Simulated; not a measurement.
How settings move the G0W0 gap of Zn2SeS (ordering on zincblende)

Zn2SeS, ordered on the zincblende lattice (R3m) with 4 atoms a cell, relaxed with r2SCAN; one-shot G0W0 without spin-orbit coupling. The calculation is spin-unpolarised, and the structure need not be a phase that has been made.

```cif
data_structure
_symmetry_space_group_name_H-M 'R3m:H'
_symmetry_Int_Tables_number 160
_cell_length_a 3.9078
_cell_length_b 3.9078
_cell_length_c 19.1618
_cell_angle_alpha 90.000
_cell_angle_beta 90.000
_cell_angle_gamma 120.000
_cell_volume 253.42
loop_
_atom_site_label
_atom_site_type_symbol
_atom_site_symmetry_multiplicity
_atom_site_Wyckoff_symbol
_atom_site_fract_x
_atom_site_fract_y
_atom_site_fract_z
_atom_site_occupancy
S1 S 3 a 0.66667 0.33333 0.33294 1
Se1 Se 3 a 0.33333 0.66667 0.16723 1
Zn1 Zn 3 a 0.33333 0.66667 0.29527 1
Zn2 Zn 3 a 0.00000 0.00000 0.12123 1
```

Gaps are read over the mesh points alone. G0W0 values are finite-basis, finite-mesh values.
```
 start  potentials      frequency model   mesh  empty bands  screening cutoff (eV)  Kohn-Sham gap (eV)  G0W0 gap (eV)       rough cost
r2SCAN         PAW  contour deformation  4×4×4          137                     80                2.03           2.89   4 core-minutes
r2SCAN         PAW  contour deformation  4×4×4          317                    140                2.03           2.85  16 core-minutes
 HSE06         PAW  contour deformation  4×4×4          317                    140                2.63           3.15  20 core-minutes
   LDA         PAW  contour deformation  4×4×4          317                    140                1.23           2.46  14 core-minutes
   PBE         PAW  contour deformation  4×4×4          317                    140                1.48           2.60  14 core-minutes
r2SCAN         PAW     Godby-Needs pole  4×4×4          317                    140                2.03           2.82  13 core-minutes
```

G0W0 moves the gap on the mesh from 2.03 eV (r2SCAN) to 2.85 eV (direct at Γ). Renormalisation factors Z lie between 0.77 and 0.81.

Raising bands and cutoff together moves the gap by -0.04 eV (80 to 140 eV); the last step is still large, so the basis limit isn't reached. Starting from HSE06 (2.63 eV against r2SCAN's 2.03 eV) gives 3.15 eV, +0.30 eV from G0W0@r2SCAN at the same screening cutoff. Starting from LDA (1.23 eV against r2SCAN's 2.03 eV) gives 2.46 eV, -0.39 eV from G0W0@r2SCAN at the same screening cutoff. Starting from PBE (1.48 eV against r2SCAN's 2.03 eV) gives 2.60 eV, -0.25 eV from G0W0@r2SCAN at the same screening cutoff. The Godby-Needs plasmon pole differs from contour deformation by -0.03 eV. r2SCAN runs take a wave cutoff of 500 eV.

With a shallow d shell on the cation, G0W0 converges slowly in bands and cutoff, so these values are in doubt.

Hardware used for the timed runs behind this: 2 threads of Arm Neoverse V1. The hosts were shared with other jobs. The program was a development build.
